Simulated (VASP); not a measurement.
A run of VASP 6.6.1:

File INCAR:

```
PREC     = Accurate       # precision mode
ENCUT    = 600            # plane-wave cutoff, eV
EDIFF    = 1E-6           # SCF threshold, eV
ISMEAR   = -1             # smearing method
SIGMA    = 0.05           # smearing width, eV
LREAL    = False          # projectors in reciprocal space
LASPH    = True           # aspherical terms in the spheres
NELM     = 120            # most SCF steps
ALGO     = Normal         # electronic algorithm
ISIF     = 3              # what is computed and relaxed
LWAVE    = False          # write WAVECAR
LCHARG   = False          # write CHGCAR
ISPIN    = 2              # spin polarisation
MAGMOM   = 3 0            # initial moments
LORBIT   = 11             # projections on sites
LMAXMIX  = 4              # l up to which the mixer works
GGA      = PS             # functional
IBRION   = 2              # ionic algorithm
NSW      = 60             # ionic steps
EDIFFG   = -0.01          # ionic threshold
PSTRESS  = 0
```

File KPOINTS:

```
regular mesh
0
Gamma
  8 8 8
```

Contents of POSCAR:

```
CrB
1.0
    0.0000000000      2.0796800000      2.0796800000
    2.0796800000      0.0000000000      2.0796800000
    2.0796800000      2.0796800000      0.0000000000
Cr B
1 1
Direct
    0.5000000000      0.5000000000      0.5000000000
    0.0000000000      0.0000000000      0.0000000000
```

Potentials or basis: VASP PAW PBE potentials, release 64 (Cr_pv, B).

Run with:

```console
$ cat potpaw_PBE.64/Cr_pv/POTCAR potpaw_PBE.64/B/POTCAR > POTCAR
$ mpirun -np 1 vasp_std > vasp.out
```

Hardware: 1 thread of AMD EPYC 7R43 64-Core Processor (Zen 3), with other jobs on the host.

Q: Estimate the wall time of this run.

A: Wall time 46 s on 1 thread of AMD EPYC 7R43 64-Core Processor (Zen 3) (shared host), peak memory 0.13 GiB. Counts: scf iterations 33, k points 29, ion steps 3.
